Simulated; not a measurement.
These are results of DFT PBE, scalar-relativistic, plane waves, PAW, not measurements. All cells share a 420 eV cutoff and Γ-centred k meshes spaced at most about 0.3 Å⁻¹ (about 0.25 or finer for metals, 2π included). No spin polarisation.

All energies are static (0 K, no zero-point motion).

Question: Which of these relaxed structures of Li3Os is the lowest in energy?
A.

```
CELL_PARAMETERS angstrom
3.73151 0.00000 0.00000
0.00000 3.73151 0.00000
0.00000 0.00000 3.73151
ATOMIC_POSITIONS crystal
Li 0.00000 0.50000 0.50000
Li 0.50000 0.00000 0.50000
Li 0.50000 0.50000 0.00000
Os 0.00000 0.00000 0.00000
```

B.

```
CELL_PARAMETERS angstrom
5.23336 0.00000 0.00000
-2.61668 4.53222 0.00000
0.00000 0.00000 4.48936
ATOMIC_POSITIONS crystal
Li 0.82649 0.65298 0.25000
Li 0.17351 0.82649 0.75000
Li 0.34702 0.17351 0.25000
Li 0.17351 0.34702 0.75000
Li 0.82649 0.17351 0.25000
Li 0.65298 0.82649 0.75000
Os 0.33333 0.66667 0.25000
Os 0.66667 0.33333 0.75000
```

C.

```
CELL_PARAMETERS angstrom
5.08559 0.00000 0.00000
-2.54280 4.40425 0.00000
0.00000 0.00000 2.43641
ATOMIC_POSITIONS crystal
Li 0.50000 0.50000 0.50000
Li 0.00000 0.50000 0.50000
Li 0.50000 0.00000 0.50000
Os 0.00000 0.00000 0.00000
```

Answer: C. The next of these, A, lies 0.40 eV/atom higher. Forms: C P6/mmm; A Cu3Au (L1_2) type, Pm-3m; B Ni3Sn (D0_19) type, P6_3/mmc. Counting all near atoms (those within 1.25 times the shortest distance at each site; a plus sign parts nearer from farther groups): C has Li 6+4, Os 2+12; A has Li 12, Os 12; B has Li 12, Os 12. All come from invented guesses. The lowest form computed isn't among them: it has space group P-3m1 (No. 164), 15.1 Å³/atom and lies 22 meV/atom below the best shown. Even the lowest of the cells shown lies +0.14 eV/atom against the elements.

These runs have no spin–orbit coupling, which can matter for Os. Cells relaxed within their symmetry can be saddle points. Some types were kept out of the candidates beforehand, so the set may lack a known form.
